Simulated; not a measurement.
Theory: DFT PBE, scalar-relativistic, plane waves, PAW. The screen uses 420 eV, coarse Γ-centred meshes (up to 0.6 Å⁻¹ on the start cell), Gaussian smearing of 0.2 eV, tolerances of 0.08 eV/Å and 0.8 GPa and 16 steps at most, with the symmetry of each start kept. No spin polarisation. Energies are free energies per atom, good to about 0.1 eV/atom between metallic cells, end volumes are rough, and groups of ends are read at 0.1 Å.

Two unrelaxed guesses for ZrSi7:

A.

```cif
data_structure
_symmetry_space_group_name_H-M 'Cmmm'
_symmetry_Int_Tables_number 65
_cell_length_a 6.0009
_cell_length_b 6.5210
_cell_length_c 7.1372
_cell_angle_alpha 90.000
_cell_angle_beta 90.000
_cell_angle_gamma 90.000
_cell_volume 279.29
loop_
_atom_site_label
_atom_site_type_symbol
_atom_site_symmetry_multiplicity
_atom_site_Wyckoff_symbol
_atom_site_fract_x
_atom_site_fract_y
_atom_site_fract_z
_atom_site_occupancy
Zr1 Zr 2 c 0.50000 0.00000 0.50000 1
Si1 Si 8 n 0.50000 0.32405 0.25385 1
Si2 Si 4 l 0.50000 0.00000 0.12710 1
Si3 Si 2 d 0.00000 0.00000 0.50000 1
```

B.

```cif
data_structure
_symmetry_space_group_name_H-M 'F-43m'
_symmetry_Int_Tables_number 216
_cell_length_a 8.4809
_cell_length_b 8.4809
_cell_length_c 8.4809
_cell_angle_alpha 90.000
_cell_angle_beta 90.000
_cell_angle_gamma 90.000
_cell_volume 609.99
loop_
_atom_site_label
_atom_site_type_symbol
_atom_site_symmetry_multiplicity
_atom_site_Wyckoff_symbol
_atom_site_fract_x
_atom_site_fract_y
_atom_site_fract_z
_atom_site_occupancy
Zr1 Zr 4 c 0.25000 0.25000 0.25000 1
Si1 Si 24 f 0.86463 0.00000 0.00000 1
Si2 Si 4 b 0.50000 0.00000 0.00000 1
```

Question: Which is lower as given, and which after relaxing?

Answer: As given, A is lower by 8.58 eV/atom. Relaxed, B is lower by 0.18 eV/atom, so the order turns round. A goes from Cmmm at 17.5 Å³/atom to Cmmm at 18.1 Å³/atom and gains 0.63 eV/atom. B goes from F-43m at 19.1 Å³/atom to F-43m at 18.4 Å³/atom and gains 9.40 eV/atom. The closest pair in A goes from Si–Si at 1.81 Å to Si–Si at 2.30 Å. The closest pair in B goes from Si–Si at 1.62 Å to Si–Si at 2.43 Å. At the end: counting Si atoms around Zr (those within 1.25 times the shortest such distance or 1.15 times the sum of covalent radii, 1.27 where that leaves under three; a plus sign parts nearer from farther groups), A has Zr 4+4 and B has Zr 12+4. A holds Si–Si nets (shortest 2.30 Å); B holds Si–Si bonds in all directions (shortest 2.43 Å). The lowest end among all the guesses of this search lies 0.26 eV/atom under the better of the two.

Time and hardware: of two of the runs behind this (PBE cell relaxation; inputs of 8 atoms), the shorter took 8.9 s of wall time and the longer 19 s, on one thread of AMD EPYC 9R45 (Zen 5). Launch command: `dft run input.yaml --threads 1 --pin off --max-ram 2560MiB --backend cpu --events-out ev --progress --plain --runs-dir out`. The hosts were shared, and the program was a development build.
